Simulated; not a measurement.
**YVO4 single point**

The input, for the program (plane waves, PAW):

```yaml
crystal:
  lattice:
    - [0.0, 5.09586149, 0.0]
    - [5.09586149, 0.0, 0.0]
    - [2.54793024, 2.54793024, -5.6749136]
  atoms:
    - { symbol: "Y", position: [0.875, 0.625, 0.75] }
    - { symbol: "Y", position: [0.125, 0.375, 0.25] }
    - { symbol: V, position: [0.375, 0.125, 0.75] }
    - { symbol: V, position: [0.625, 0.875, 0.25] }
    - { symbol: O, position: [0.7104, 0.3514, 0.5892] }
    - { symbol: O, position: [0.8514, 0.7004, 0.0892] }
    - { symbol: O, position: [0.2004, 0.0594, 0.5892] }
    - { symbol: O, position: [0.5594, 0.2104, 0.0892] }
    - { symbol: O, position: [0.2896, 0.6486, 0.4108] }
    - { symbol: O, position: [0.1486, 0.2996, 0.9108] }
    - { symbol: O, position: [0.7996, 0.9406, 0.4108] }
    - { symbol: O, position: [0.4406, 0.7896, 0.9108] }
  symmetry: { tolerance: 0.0003 }
kpoints:
  mp_grid: { grid: [6, 6, 6], shift: [0, 0, 0] }
  band_path:
    path:
      - [0.0, 0.0, 0.0]
      - [0.5, 0.5, 0.5]
      - [0.5, 0.5, 0.75]
      - [0.5, 0.0, 0.5]
      - [0.0, 0.0, 0.0]
      - [0.0, 0.0, 0.5]
      - [0.39920784, 0.0, 0.69960392]
      - [0.60079216, 0.0, 0.30039608]
      - [0.0, 0.0, 0.0]
      - [0.5, 0.5, 0.5]
      - [0.60079216, 0.39920784, 0.5]
    npoints: 6
magnetization:
  spin_polarized: false
scf:
  occupations: { method: methfessel_paxton, width: 0.0747 }
  lower_state_search: "off"
  max_iter: 200
hamiltonian:
  pseudopotentials: { kind: paw }
  xc: pbe
  hubbard:
    projectors: all-electron-ortho-atomic
    sites: [{ species: V, l: d, u_eff: 1.42 }]
basis:
  ecutwfc: 420
  fft_grid_basis: typed
output:
  forces: true
  stress: true
  eigenvalues: true
  bader: true
  populations: true
  elf: true
  write_potential: true
  volumetric_format: npy
  dos:
    e_range: [-12, 8]
    de: 0.05
    projected: { site_lists: { O: [O], V: [V], "Y": ["Y"] } }
checkpoint:
  read: saved_state
```

The saved state is an earlier solution for the same cell, perhaps on another mesh. 

Parts of the output:

```
SCF iter   1: F=—  Δρ=5.27e-3  dr2=3.66e-3
SCF iter   2: F=—  S|Δr|=    0.00e0  Δρ=2.85e-3  dr2=2.12e-3
SCF iter   3: F=—  S|Δr|=    0.00e0  Δρ=1.74e-3  dr2=2.07e-3
SCF iter   4: F=—  S|Δr|=    0.00e0  Δρ=8.96e-5  dr2=4.36e-6
SCF iter   5: F=—  S|Δr|=    0.00e0  Δρ=4.02e-5  dr2=1.54e-6
SCF iter   6: F=—  S|Δr|=    0.00e0  Δρ=1.03e-5  dr2=1.66e-7
SCF iter   7: F=-18074.7465 eV  S|Δr|=    0.00e0  Δρ=6.61e-6  dr2=7.06e-8
Free energy (F): -18074.7465 eV
Harris-Foulkes:  -18074.7465 eV  (|F-HF|=5.76e-8)
Internal energy: -18074.7465 eV  (E = F + TS)
E sigma→0 (E₀):  -18074.7465 eV
Fermi energy:    9.1978 eV
--- Per-component energies (eV) ---
  E_band       = -733.4473
  E_kinetic    = 2676.7502
  E_local      = -6435.8497  (includes V_loc(G=0)·N_el)
  E_nonlocal   = 377.5552
  E_hartree    = 2451.7813
  E_xc         = -1199.4661
  E_vxc        = -1483.7680  (∫ρ·V_xc dr)
  E_hubbard    = 3.0952  (on-site DFT+U / exact-exchange correction)
  E_vhub       = 1.5966  (the Hubbard potential's part of the band-sum identity)
  E_paw        = -9131.3957  (= ΣΔE_a)
  E_vpaw       = -773.3251  (= ΣTr[D̂ρ^β])
  E_aug_tail   = 0.0202  (compensation charges beyond the density's cutoff)
  E_ewald      = -6817.2372
  E_smearing   = 0.0000  (= −TS)
--- Forces (eV/Å), atoms counted from 1 ---
  atom   1  Y      0.0000     0.0000     0.0000
  atom   2  Y      0.0000     0.0000     0.0000
  atom   3  V      0.0000     0.0000     0.0000
  atom   4  V      0.0000     0.0000     0.0000
  atom   5  O     -0.2083    -0.3569    -0.2643
  atom   6  O      0.3569    -0.2083    -0.2643
  atom   7  O      0.2083     0.3569    -0.2643
  atom   8  O     -0.3569     0.2083    -0.2643
  atom   9  O      0.2083     0.3569     0.2643
  atom  10  O     -0.3569     0.2083     0.2643
  atom  11  O     -0.2083    -0.3569     0.2643
  atom  12  O      0.3569    -0.2083     0.2643
--- Stress (GPa, compression-positive) ---
       -4.0933       0.0000       0.0000
        0.0000      -4.0933       0.0000
        0.0000       0.0000      -3.3775
  P = ⅓ Tr σ = -3.8547 GPa (-38.547 kbar)
--- Löwdin populations: 12 sites ---
  site symbol       q [e]
     0      Y      9.7763
     1      Y      9.7763
     2      V     11.5674
     3      V     11.5674
     4      O      6.6239
     5      O      6.6239
     6      O      6.6239
     7      O      6.6239
     8      O      6.6239
     9      O      6.6239
    10      O      6.6239
    11      O      6.6239
  spilling = 0.0034 (of n_electrons = 96.0000)
--- Bader charges: 12 sites ---
  site symbol  charge [e]  shift [e]
     0      Y      2.2703     0.0002
     1      Y      2.2704     0.0002
     2      V      2.2317     0.0116
     3      V      2.2318     0.0116
     4      O     -1.1255     0.0029
     5      O     -1.1255     0.0029
     6      O     -1.1255     0.0028
     7      O     -1.1255     0.0029
     8      O     -1.1255     0.0029
     9      O     -1.1255     0.0029
    10      O     -1.1256     0.0028
    11      O     -1.1255     0.0029
```

Origin: a known structure type with other elements, at an estimated volume, so it need not be a known compound. Caveats: no spin polarisation, so a magnetic state may lie lower.

The run behind this (12 atoms in its input) needed 2.1 min of wall time on one thread (processor not recorded). The program was a development build.
